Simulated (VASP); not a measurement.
# Al: RPA pressure from two volumes

Al, P6_3/mmc (no. 194), 2 atoms in the cell. PBE, RPA total energies; PAW potentials Al_GW (PBE set).

k mesh of the exchange step: 6 × 6 × 3; Volumes (share of the given one): 0.97, 1.03; Procedure: DFT and exact exchange, then all-in-one ACFDT on the same mesh.

## Input

INCAR.step1:
```
SYSTEM = Al
ISMEAR = 0 ; SIGMA = 0.05
EDIFF = 1E-8 ; PREC = Accurate
LASPH = .TRUE. ; LREAL = .FALSE.
LCHARG = .FALSE. ; ENCUT = 350
GGA = PE ; LWAVE = .TRUE.
ALGO = Normal
```

INCAR.step2:
```
SYSTEM = Al
ISMEAR = 0 ; SIGMA = 0.05
EDIFF = 1E-8 ; PREC = Accurate
LASPH = .TRUE. ; LREAL = .FALSE.
LCHARG = .FALSE. ; ENCUT = 350
GGA = PE ; ALGO = Eigenval
NELM = 1 ; LWAVE = .FALSE.
PRECFOCK = Fast ; LHFCALC = .TRUE.
AEXX = 1.0 ; ALDAC = 0.0
AGGAC = 0.0
```

INCAR.step3:
```
SYSTEM = Al
ISMEAR = 0 ; SIGMA = 0.05
EDIFF = 1E-8 ; PREC = Accurate
LASPH = .TRUE. ; LREAL = .FALSE.
LCHARG = .FALSE. ; ENCUT = 350
GGA = PE ; ALGO = ACFDT
NOMEGA = 24 ; LWAVE = .FALSE.
PRECFOCK = Fast ; ESF_SPLINES = .TRUE.
```

KPOINTS:
```
Automatic mesh
0
Gamma
  6 6 3
  0 0 0
```

POSCAR.step1:
```
Al
1.0
    2.7840447692      0.0000000000      0.0000000000
   -1.3920223845      2.4110534954      0.0000000000
    0.0000000000      0.0000000000      4.8176865377
Al
2
Direct
    0.3333333333      0.6666666667      0.2500000000
    0.6666666667      0.3333333333      0.7500000000
```

POSCAR.step4:
```
Al
1.0
    2.8403032552      0.0000000000      0.0000000000
   -1.4201516275      2.4597747734      0.0000000000
    0.0000000000      0.0000000000      4.9150397677
Al
2
Direct
    0.3333333333      0.6666666667      0.2500000000
    0.6666666667      0.3333333333      0.7500000000
```

Commands (each step's output is kept before the next begins):
```
cat potpaw_PBE.64/Al_GW/POTCAR > POTCAR
cp INCAR.step1 INCAR
cp POSCAR.step1 POSCAR
mpirun -np 8 vasp_std > vasp.out
cp INCAR.step2 INCAR
mpirun -np 8 vasp_std > vasp.out
rm WAVECAR CHG
cp INCAR.step3 INCAR
mpirun -np 8 vasp_std > vasp.out
rm WAVECAR CHG
cp INCAR.step1 INCAR
cp POSCAR.step4 POSCAR
mpirun -np 8 vasp_std > vasp.out
cp INCAR.step2 INCAR
mpirun -np 8 vasp_std > vasp.out
rm WAVECAR CHG
cp INCAR.step3 INCAR
mpirun -np 8 vasp_std > vasp.out
```

## Result

- RPA pressure (GPa): 1.6
- Volumes (Å³/atom): 16.169, 17.169
- Energy, smaller less larger volume (meV/atom): 10.3
- Pressure with exact exchange and no correlation (GPa): 7.0
- Pressure from correlation alone (GPa): -5.4
- Pressure in PBE (GPa): 1.8

The pressure is the energy difference between the two volumes (0.97 and 1.03 of the given one) over their difference.

VASP 6.6.1 took 336 s on 8 cores (AMD EPYC 9R45 (Zen 5)), a shared host.
